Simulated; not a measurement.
## AgIr: input and output

input.yaml

```yaml
crystal:
  lattice:
    - [4.10958, 0.0, 0.0]
    - [0.0, 4.10958, 0.0]
    - [0.0, 0.0, 3.883579]
  atoms:
    - { symbol: Ag, position: [0.0, 0.5, 0.5] }
    - { symbol: Ag, position: [0.5, 0.0, 0.5] }
    - { symbol: Ir, position: [0.0, 0.0, 0.0] }
    - { symbol: Ir, position: [0.5, 0.5, 0.0] }
kpoints:
  mp_grid: { grid: [5, 5, 5], shift: [0, 0, 0] }
  band_path:
    path:
      - [0.0, 0.0, 0.0]
      - [0.5, 0.5, 0.0]
      - [1.0, 0.0, 0.0]
      - [0.0, 0.0, 0.0]
      - [0.0, 0.0, 0.5]
      - [0.5, 0.5, 0.5]
      - [1.0, 0.0, 0.5]
      - [0.0, 0.0, 0.5]
      - [0.5, 0.5, 0.0]
      - [0.5, 0.5, 0.5]
      - [1.0, 0.0, 0.0]
    npoints: 6
magnetization:
  noncollinear: true
  spin_orbit: true
scf:
  occupations: { method: fermi_dirac }
  lower_state_search: "off"
  max_iter: 200
hamiltonian:
  pseudopotentials: { kind: paw_fr }
  xc: r2scan
  hubbard:
    projectors: all-electron-ortho-atomic
    sites: [{ species: Ag, l: d, u_eff: 3.22 }]
basis:
  ecutwfc: 500
  fft_grid_basis: typed
output:
  forces: true
  stress: true
  eigenvalues: true
  bader: true
  populations: true
  elf: true
  write_potential: true
  volumetric_format: npy
  dos:
    e_range: [-12, 8]
    de: 0.05
    projected: { site_lists: { Ag: [Ag], Ir: [Ir] } }
    method: { smearing: { sigma: 0.1, scheme: gaussian } }
checkpoint:
  read: saved_state
```

The run starts from an earlier solution of this cell. The state carries no moments; the state need not be the lowest.

Parts of the output:

```
Magnetization: |M| = 0.0000 μB,  M = (+0.0000, +0.0000, +0.0000) μB
Absolute magnetization: 0.0000 μB (∫|m|)
  site 0: m = (+0.0000, +0.0000, +0.0000) μB, |m| = 0.0000 μB  (R = 1.17 Å)
  site 1: m = (+0.0000, +0.0000, +0.0000) μB, |m| = 0.0000 μB  (R = 1.17 Å)
  site 2: m = (+0.0000, +0.0000, +0.0000) μB, |m| = 0.0000 μB  (R = 1.17 Å)
  site 3: m = (+0.0000, +0.0000, +0.0000) μB, |m| = 0.0000 μB  (R = 1.17 Å)
Free energy (F): -39037.0320 eV
Harris-Foulkes:  -39037.0320 eV  (|F-HF|=1.17e-8)
Internal energy: -39036.8260 eV  (E = F + TS)
E sigma→0 (E₀):  -39036.9290 eV
Entropy (-TS):   -0.2060 eV (-51.500 meV/atom)
Fermi energy:    19.0729 eV
--- Per-component energies (eV) ---
  E_band       = -828.5434
  E_kinetic    = 2299.5202
  E_local      = -6794.8453  (includes V_loc(G=0)·N_el)
  E_nonlocal   = 293.9778
  E_hartree    = 2918.9768
  E_xc         = -863.9478
  E_vxc        = -1187.4423  (∫ρ·V_xc dr)
  E_hubbard    = 0.6089  (on-site DFT+U / exact-exchange correction)
  E_vhub       = -30.3569  (the Hubbard potential's part of the band-sum identity)
  E_paw        = -26264.7386  (= ΣΔE_a)
  E_vpaw       = -1326.4559  (= ΣTr[D̂ρ^β])
  E_aug_tail   = 0.0001  (compensation charges beyond the density's cutoff)
  E_vtau       = 79.1017  (kinetic-family band-sum trace: ∫τ·v_τ [+ j·A + Jᵃ·Aᵃ] dr)
  E_ewald      = -10624.6918
  E_core_change = -1.6864  (= ΣΔE_core)
  E_smearing   = -0.2060  (= −TS)
--- Stress (GPa, compression-positive) ---
      -11.4671       0.0000       0.0000
        0.0000     -11.4671       0.0000
        0.0000       0.0000       2.6813
  P = ⅓ Tr σ = -6.7510 GPa (-67.510 kbar)
--- Bader charges: 4 sites ---
  site symbol  charge [e]  shift [e]  m_x [muB]  m_y [muB]  m_z [muB]
     0     Ag      0.1456     0.0001     0.0000     0.0000     0.0000
     1     Ag      0.1456     0.0001     0.0000     0.0000     0.0000
     2     Ir     -0.1456     0.0001     0.0000     0.0000     0.0000
     3     Ir     -0.1456     0.0001     0.0000     0.0000     0.0000
```

Origin: a known structure type with other elements, at an estimated volume, so it need not be a known compound. Caveats: started without moments under time reversal, so no moment could form; the k mesh is coarse if the cell is a metal.

The run behind this (4 atoms in its input) took 45 s of wall time on 2 threads (processor not recorded). The program was a development build.
